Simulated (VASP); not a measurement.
**ZrO2: single point with PBE**

Crystal: ZrO2.

```
CELL_PARAMETERS angstrom
0.09042 2.63514 2.63514
2.63514 0.09042 2.63514
2.63514 2.63514 0.09042
ATOMIC_POSITIONS crystal
Zr 0.00000 0.00000 0.00000
O 0.24879 0.24879 0.24879
O 0.75121 0.75121 0.75121
```

The cell was built by a generator and needn't be a form met in nature.

The cell isn't the ideal one: shear_111 strain +5.3%.

```yaml
Program: VASP 6.6.1
Task: single point
Functional: PBE
Potentials_or_basis: VASP PAW PBE potentials, release 64 (Zr_sv, O)
Cutoff: 520 eV
k_mesh: 8 × 8 × 8
Occupations: fermi-dirac, width 0.02 eV
Spin: no spin polarisation
Dipole_correction: no
Further_INCAR_settings: ALGO = Fast; EDIFF = 1e-07; NBANDS = 19
```

```yaml
Pressure: -7.3 GPa
Largest_force: 0.029 eV/Å
Band_gap_on_the_k_mesh: 3.23 eV, indirect (least direct gap 3.63 eV)
```

Forces in eV/Å, atoms in the order of the input:
```
Zr   0.000  0.000  0.000
O   -0.017 -0.017 -0.017
O    0.017  0.017  0.017
```

Stress tensor (GPa, compression positive):
```
-7.27 -1.77 -1.77
-1.77 -7.27 -1.77
-1.77 -1.77 -7.27
```

Levels at points of the mesh, in eV from the valence-band top:
```tsv
k point	band 8	band 9	band 10	band 11	band 12	band 13	band 14	band 15	band 16	band 17
(0.00, 0.00, 0.00)	-4.89	-4.89	-0.54	-0.54	-0.44	3.23	3.23	6.20	8.51	8.88
(0.50, 0.00, 0.00)	-3.95	-2.48	-2.41	-1.68	-1.49	3.72	3.98	5.77	7.67	8.10
(0.50, 0.50, 0.00)	-3.14	-2.93	-1.63	-1.24	0.00	3.63	4.50	5.28	6.71	7.12
(0.50, 0.50, 0.50)	-3.99	-2.48	-2.31	-1.57	-1.57	3.73	3.73	5.23	8.11	8.11
```

Run time: 35 s on 1 thread of AMD EPYC 9R45 96-Core Processor (Zen 5), on a shared host, peak memory 0.15 GiB.

A k mesh can miss the band edges.
